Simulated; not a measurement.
input.yaml

```yaml
crystal:
  lattice:
    - [2.5261281288, 0.0, 0.0]
    - [-1.2630640644, 2.1876911327, 0.0]
    - [0.0, 0.0, 4.156348231]
  atoms:
    - { symbol: Ni, position: [0.3333333333, 0.6666666667, 0.25], spin: 0.666 }
    - { symbol: Ni, position: [0.6666666667, 0.3333333333, 0.75], spin: 0.666 }
hamiltonian:
  xc: blyp
  pseudopotentials:
    kind: paw
    paw:
      Ni: "pseudopotentials/Ni.paw"
basis:
  ecutwfc: 420
  fft_grid_basis: typed
kpoints:
  mp_grid: { grid: [23, 23, 13], shift: [0, 0, 0] }
magnetization:
  spin_polarized: true
scf:
  occupations: { method: fermi_dirac, width: 0.05 }
```

Output

```
Engine: dft, aarch64-unknown-linux-gnu
Pseudopotentials: kind: paw
Pseudopotential: Ni, paw, valence charge 18, recommended cutoff 420 eV (normal) 
Functional definition: BLYP
  parameter beta = 0.0042
  parameter a = 0.04918
  parameter b = 0.132
  parameter c = 0.2533
  parameter d = 0.349
  exchange = b88_x(beta = beta)
  correlation = lyp_c(a = a, b = b, c = c, d = d)
Crystal: 2 atoms, lattice volume = 22.970 Å³
Basis set: ecut = 420 eV, 451 PW (Γ), exchange–correlation on 36×36×60 points (8 copies of the dense FFT grid, shifted against one another)
Bands: 23, of which v1, the nominal top of the filled ones, is band 18 counted from 1 (17 counted from 0)
Symmetry: 24 space group operations
Space group: P63/mmc (ITA 194), of the structure as read, at distance tolerance 2.8e-5 Å
Magnetic group: BNS 194.263 (UNI 1493), of the structure as read, at distance tolerance 2.8e-5 Å
k-points: 392 of 6877
Non-local potential: Ni, projectors of the file, l = 0: 3, l = 1: 2, l = 2: 3, l = 3: 1
PAW form: soft (Blöchl's): semilocal exchange-correlation on the pseudo side does not see the compensation charge
PAW frozen core: Ni, regenerated for the run's functional, and the local potential with it (the file was generated under x = pbe(κ = 0.804, μ = 0.2195149727645171), c = pbe(β = 0.06672455060314922))
PAW one-centre angular grid: Ni, 590 points (default); XC on 64 Gauss nodes
Initial density: superposition of atomic densities (chi_scale 0.1, normalization cell)
Starting moments: Σ|m| = 1.332 μB on 2 of 2 sites
Initial wavefunctions: pseudopotential atomic-orbital guess
Functional: x = b88, c = lyp
iter 1 solved again at ethr=1.03e-3 eV; its pass at ethr=3.10e-3 eV (dr2=3.71e-1 eV) is discarded
SCF iter   1: F=—  HF=-11694.446365 eV  |F-HF|=—  |Δ(HF+E_count)|=         —  Δρ=7.17e-2 (↑2.37e-2 ↓7.17e-2)  dr2=3.70e-1  dr2_m=4.65e-1  M=1.692 μB ∫|m|=1.790 μB  β_m=0.30  ethr=1.03e-3  ⟨swp⟩=1.0  Hψ=91555  notcnv=0
Mixer restart at iter 1: flushing history
SCF iter   2: F=—  HF=-11694.733537 eV  |F-HF|=—  |Δ(HF+E_count)|=   2.87e-1  Δρ=3.53e-2 (↑3.53e-2 ↓1.35e-2)  dr2=5.67e-2  dr2_m=1.17e-1  M=1.544 μB ∫|m|=1.664 μB  β_m=0.35  ethr=1.03e-3  ⟨swp⟩=2.1  Hψ=28174  notcnv=0
SCF iter   3: F=—  HF=-11695.501114 eV  |F-HF|=—  |Δ(HF+E_count)|=   7.68e-1  Δρ=2.04e-2 (↑2.04e-2 ↓4.24e-3)  dr2=3.83e-2  dr2_m=2.83e-2  M=1.480 μB ∫|m|=1.618 μB  β_m=0.60  ethr=1.58e-4  ⟨swp⟩=2.5  Hψ=35144  notcnv=0
SCF iter   4: F=—  HF=-11696.383968 eV  |F-HF|=—  |Δ(HF+E_count)|=   8.83e-1  Δρ=2.20e-2 (↑9.95e-3 ↓2.20e-2)  dr2=1.37e-1  dr2_m=9.44e-3  M=1.334 μB ∫|m|=1.493 μB  β_m=0.80  ethr=1.06e-4  ⟨swp⟩=2.4  Hψ=31227  notcnv=0  defer=14
SCF iter   5: F=—  HF=-11696.518569 eV  |F-HF|=—  |Δ(HF+E_count)|=   1.35e-1  Δρ=3.60e-3 (↑2.92e-3 ↓3.60e-3)  dr2=2.05e-4  dr2_m=2.20e-3  M=1.260 μB ∫|m|=1.423 μB  β_m=0.84  ethr=1.06e-4  ⟨swp⟩=2.6  Hψ=35319  notcnv=0  defer=115
SCF iter   6: F=—  HF=-11696.516860 eV  |F-HF|=—  |Δ(HF+E_count)|=   1.71e-3  Δρ=5.75e-3 (↑1.60e-3 ↓5.75e-3)  dr2=7.01e-3  dr2_m=1.12e-3  M=1.257 μB ∫|m|=1.420 μB  β_m=0.84  ethr=5.69e-7  ⟨swp⟩=2.0  Hψ=38793  notcnv=0  defer=143
SCF iter   7: F=—  HF=-11696.520310 eV  |F-HF|=—  |Δ(HF+E_count)|=   3.45e-3  Δρ=1.56e-4 (↑1.56e-4 ↓8.52e-5)  dr2=6.93e-7  dr2_m=3.03e-6  M=1.244 μB ∫|m|=1.406 μB  β_m=0.92  ethr=5.69e-7  ⟨swp⟩=2.4  Hψ=36792  notcnv=0  defer=117
SCF iter   8: F=—  HF=-11696.520309 eV  |F-HF|=—  |Δ(HF+E_count)|=   6.66e-7  Δρ=3.63e-5 (↑6.21e-6 ↓3.63e-5)  dr2=1.70e-7  dr2_m=6.66e-8  M=1.244 μB ∫|m|=1.407 μB  β_m=0.96  ethr=1.93e-9  ⟨swp⟩=2.0  Hψ=31991  notcnv=0  defer=117
SCF iter   9: F=—  HF=-11696.520309 eV  |F-HF|=—  |Δ(HF+E_count)|=   5.09e-8  Δρ=1.85e-6 (↑6.07e-7 ↓1.85e-6)  dr2=2.12e-10  dr2_m=1.83e-10  M=1.244 μB ∫|m|=1.407 μB  β_m=0.98  ethr=4.73e-10  ⟨swp⟩=2.2  Hψ=26526  notcnv=0  defer=117
SCF iter  10: F=-11696.520309 eV  HF=-11696.520309 eV  |F-HF|=1.40e-8  |Δ(HF+E_count)|=   3.01e-9  Δρ=8.30e-6 (↑3.09e-6 ↓8.30e-6)  dr2=1.75e-8  dr2_m=1.67e-9  M=1.244 μB ∫|m|=1.407 μB  ethr=1.00e-12  ⟨swp⟩=1.3  Hψ=54848  notcnv=0
SCF 1 converged in 10 iterations: F = -11696.520309 eV  dr2 = 1.75e-8
SCF converged after 10 iterations
Magnetization: 1.2442 μB (18.6221 up, 17.3779 down)
Absolute magnetization: 1.4083 μB (∫|ρ↑−ρ↓|, with the PAW one-centre terms)
Spin contamination: 0.0127 ħ² per cell (⟨S²⟩ above its minimum at these occupations)
Per-site moments (μB) at R_I (Å): [(0.6570168943096036, 1.0420278531168423), (0.6570168943096032, 1.0420278531168423)]
Free energy (F): -11696.520309 eV
Harris-Foulkes:  -11696.520309 eV  (|F-HF|=1.40e-8)
Internal energy: -11696.482013 eV  (E = F + TS)
E sigma→0 (E₀):  -11696.501161 eV
Entropy (-TS):   -0.038296 eV (-19.148 meV/atom)
Fermi energy:    17.414735 eV
--- Per-component energies (eV) ---
  E_band       = -588.747937
  E_kinetic    = 565.076664
  E_local      = -7056.320535  (includes V_loc(G=0)·N_el)
  E_nonlocal   = 1264.668621
  E_hartree    = 2951.779160
  E_xc         = -165.623970
  E_vxc        = -213.107644  (∫ρ·V_xc dr)
  E_paw        = -3283.754408  (= ΣΔE_a)
  E_vpaw       = -1052.638648  (= ΣTr[D̂ρ^β])
  E_aug_tail   = 0.000775  (compensation charges beyond the density's cutoff)
  E_ewald      = -5972.315994
  E_core_change = 0.007674  (= ΣΔE_core)
  E_smearing   = -0.038296  (= −TS)
  E_closure    = -0.000000  (closes the sum)
  Σ components = -11696.520309   (vs F -11696.520309, Δ=0.00e0)
```

Cost: the run behind this (2 atoms in its input) took 19 s of wall time on 2 threads of Arm Neoverse V1. The host was shared, so the time is rough. The program was a development build.
